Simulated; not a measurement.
Start of a relaxation of Te3O:

Space group P1 (No. 1). a = 3.148 Å, b = 5.500 Å, c = 7.332 Å, α = 72.15°, β = 89.20°, γ = 87.25°
| atom | site | symmetry | x | y | z |
| --- | --- | --- | --- | --- | --- |
| Te | 1a | 1 | 0.2946 | 0.0522 | 0.9517 |
| Te | 1a | 1 | 0.9237 | 0.2021 | 0.2853 |
| Te | 1a | 1 | 0.8619 | 0.6366 | 0.7072 |
| O | 1a | 1 | 0.3023 | 0.7990 | 0.8409 |

Theory: DFT PBE, scalar-relativistic, plane waves, PAW. Cutoff 420 eV, Gaussian smearing, Γ-centred meshes. Cell and atoms relax first on a coarse mesh, the cell is then made exact in the group found at 0.06 to 0.08 Å, and last on a converged mesh; the steps can't lower the symmetry of their start. No spin polarisation.

A guess keeps its type if space group and coordination stay and the shape of the cell changes little (axis ratios within about 15 %, angles within 6°); the volume may change.

Problem. Does this structure survive the relaxation?

Solution. It doesn't keep its type. The symmetry goes from P1 (No. 1) to Pm (No. 6). The volume per atom shrinks by 7.1 %, from 30.2 to 28.0 Å³. The shortest distance goes from 1.81 Å (Te–O) to 1.94 Å (Te–O). Counting neighbours within 15 % of an atom's shortest distance, the start has O 1, Te 1/2/3 and the end O 1, Te 1/5. In detail, at the end Te on its first site is surrounded by 1 O at 1.94 Å, 1 O at 2.73 Å and 4 Te at 3.07–3.24 Å; Te on its second site has 1 Te at 2.92 Å, 3 Te at 3.13–3.24 Å, 1 O at 3.36 Å and 1 Te at 3.54 Å; O is surrounded by 1 Te at 1.94 Å, 1 Te at 2.31 Å, 1 Te at 2.73 Å, 2 O at 3.24 Å and 1 Te at 3.36 Å; 1 more site not described.

```xyz
4
Lattice="4.5074 0.0000 0.0000 0.0000 3.2424 0.0000 -1.2819 0.0000 7.6745" Properties=species:S:1:pos:R:3 pbc="T T T"
Te    0.0795    1.6212    0.2916
Te    0.3045    1.6212    5.2203
Te    3.0058    1.6212    2.9281
O     1.9268    1.6212    0.8838
```

The zero of energy is the elements' standard structures at the same level (O₂ as a molecule); no fitted shifts are applied.

Problem. At what energy does it end?

Solution. −0.16 eV/atom. Whether it is stable depends on the other phases of the system, which aren't compared here.

The last run used a 12×8×6 mesh (in the run's order of axes) for its 4-atom cell and Gaussian smearing of 0.10 eV. The end has P1 (No. 1) at a tolerance of 0.01 Å; the cell shown is made exact in the group found at 0.05 Å. These runs have no spin–orbit coupling, which can matter for Te. The reference form of Te is held partly by dispersion forces, which this level lacks. A structure relaxed within its symmetry needn't be a true minimum.

In counts of neighbours, a slash parts the counts of unlike sites.

Timing: of two of the runs behind this (inputs of 4 atoms; 1 unconverged or failed), the shorter lasted 5.6 min of wall time and the longer 10 min, on 1 to 4 threads of Intel Xeon at 2.5 GHz (Skylake/Cascade Lake). Launch command of the longer: `dft run input.yaml --threads 1 --pin off --max-ram 2560MiB --backend cpu --events-out ev --progress --plain --runs-dir out`. The hosts were shared, so the times are rough. The program was a development build.
